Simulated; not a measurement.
This trial cell of Zn3CdSe4 was written down by chemical analogy (P-4m2, No. 115). Its size is a guess.

```
Zn Cd Se
1.0
     4.07000    0.00000    0.00000
     0.00000    4.07000    0.00000
     0.00000    0.00000   11.50000
Zn Cd Se
3 1 4
Direct
  0.50000 0.50000 0.75000
  0.50000 0.50000 0.25000
  0.00000 0.00000 0.50000
  0.00000 0.00000 0.00000
  0.00000 0.50000 0.86500
  0.50000 0.00000 0.13500
  0.50000 0.00000 0.62000
  0.00000 0.50000 0.38000
```

Level of theory: DFT PBE, scalar-relativistic, plane waves, PAW. Cutoff 420 eV, Gaussian smearing, Γ-centred meshes. Cell and atoms relax first on a coarse mesh, the cell is then made exact in the group found at 0.06 to 0.08 Å, and last on a converged mesh; the steps can't lower the symmetry of their start. No spin polarisation.

A guess keeps its type if space group and coordination stay and the shape of the cell changes little (axis ratios within about 15 %, angles within 6°); the volume may change.

Task: Does this structure survive the relaxation?

Result: It keeps its type. The symmetry stays P-4m2 (No. 115). The volume per atom grows by 5.0 %, from 23.8 to 25.0 Å³. The shortest distance goes from 2.43 Å (Zn–Se) to 2.49 Å (Zn–Se). The ratio c/a of the conventional cell changes by a factor of 1.01. Counting neighbours within 15 % of an atom's shortest distance, the start has Cd 4, Se 4, Zn 4 and the end Cd 4, Se 4, Zn 4.

The last run used an 8×8×4 mesh (in the run's order of axes) for its 8-atom cell and Gaussian smearing of 0.02 eV. A later test with randomly moved atoms came back to the same energy, though modes that don't fit the test's cell weren't probed.

Timing: of two of the runs behind this (PBE cell relaxation; inputs of 8 atoms), the shorter took 15 s of wall time and the longer 3.4 min, on one thread of Intel Xeon 6975P-C (Granite Rapids). Launch command: `dft run input.yaml --threads 1 --pin off --max-ram 2560MiB --backend cpu --events-out ev --progress --plain --runs-dir out`. The hosts were shared with other jobs. The program was a development build.
